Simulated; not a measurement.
**KAlH4 under strain: ⁴¹K NMR of the central transition**

Cell: a computed structure from the Materials Project (it need not be an observed phase), relaxed with PBE at fixed cell and then changed (x stretched by 3 %, ions relaxed).

```xyz
24
Lattice="9.0311 0.0000 0.0000 0.0000 5.7201 0.0000 0.0000 0.0000 7.2713" Properties=species:S:1:pos:R:3 pbc="T T T"
K     7.4264    4.2901    6.0969
K     1.6047    1.4300    1.1744
K     6.1203    1.4300    2.4613
K     2.9108    4.2901    4.8100
Al    5.1229    1.4300    5.9620
Al    3.9083    4.2901    1.3093
Al    8.4238    4.2901    2.3263
Al    0.6073    1.4300    4.9450
H     8.3124    5.6095    1.3594
H     0.7187    2.7494    5.9119
H     5.2343    0.1106    4.9951
H     3.7968    2.9707    2.2762
H     0.7187    0.1106    5.9119
H     8.3124    2.9707    1.3594
H     3.7968    5.6095    2.2762
H     5.2343    2.7494    4.9951
H     6.3919    1.4300    6.9874
H     2.6392    4.2901    0.2839
H     7.1548    4.2901    3.3518
H     1.8763    1.4300    3.9195
H     0.8289    4.2901    3.0943
H     8.2022    1.4300    4.1771
H     3.6866    1.4300    6.7299
H     5.3445    4.2901    0.5414
```

Atom numbers follow the list; atoms alike are taken as one site, whose name carries the number of the first.

The numbers come from a DFT calculation (PBE, plane waves and PAW, scalar-relativistic, 420 eV cutoff, Γ-centred 3×5×4 k-points, Fermi–Dirac smearing 0.02 eV).

⁴¹K has I = 3/2 and Q = 73.40 mb (Pyykkö 2018); at 18.8 T its Larmor frequency is ν₀ = 20.5 MHz. Only the quadrupole interaction is simulated: positions count from each site's isotropic chemical shift, and J coupling is left out, as are shift anisotropy and dipolar coupling, which fast spinning averages.

Simulated pattern of one K site (fast magic-angle spinning, Gaussian broadening 0.1 kHz):

| offset (kHz) | height |
| --- | --- |
| -3.859 | 0 |
| -3.756 | 0 |
| -3.652 | 4 |
| -3.548 | 8 |
| -3.444 | 8 |
| -3.341 | 8 |
| -3.237 | 9 |
| -3.133 | 18 |
| -3.030 | 22 |
| -2.926 | 23 |
| -2.822 | 24 |
| -2.718 | 25 |
| -2.615 | 26 |
| -2.511 | 28 |
| -2.407 | 29 |
| -2.303 | 32 |
| -2.200 | 35 |
| -2.096 | 42 |
| -1.992 | 83 |
| -1.888 | 100 |
| -1.785 | 78 |
| -1.681 | 72 |
| -1.577 | 72 |
| -1.473 | 79 |
| -1.370 | 90 |
| -1.266 | 72 |
| -1.162 | 60 |
| -1.058 | 53 |
| -0.955 | 49 |
| -0.851 | 45 |
| -0.747 | 42 |
| -0.643 | 40 |
| -0.540 | 38 |
| -0.436 | 36 |
| -0.332 | 34 |
| -0.229 | 33 |
| -0.125 | 30 |
| -0.021 | 10 |
| 0.083 | 0 |
| 0.186 | 0 |

(1) Which |C_Q| and η does the pattern imply?

## Answers

(1) The pattern spans 3.61 kHz before broadening and its centre of gravity is at -1.57 kHz, which fixes P_Q; the places of the horns and steps fix η. That gives P_Q = 1.13 MHz, |C_Q| = 1.05 MHz and η = 0.69. The sign of C_Q can't be read from the pattern.

The relaxation (7 steps) took 2 min of wall time (2 min of CPU time) and 0.68 GiB at its peak, on 1 thread of Arm Neoverse V1 (aarch64; 8 cores open to the job, memory cap 3.0 GiB, no GPU), a shared host with a load of 0.4 a core.
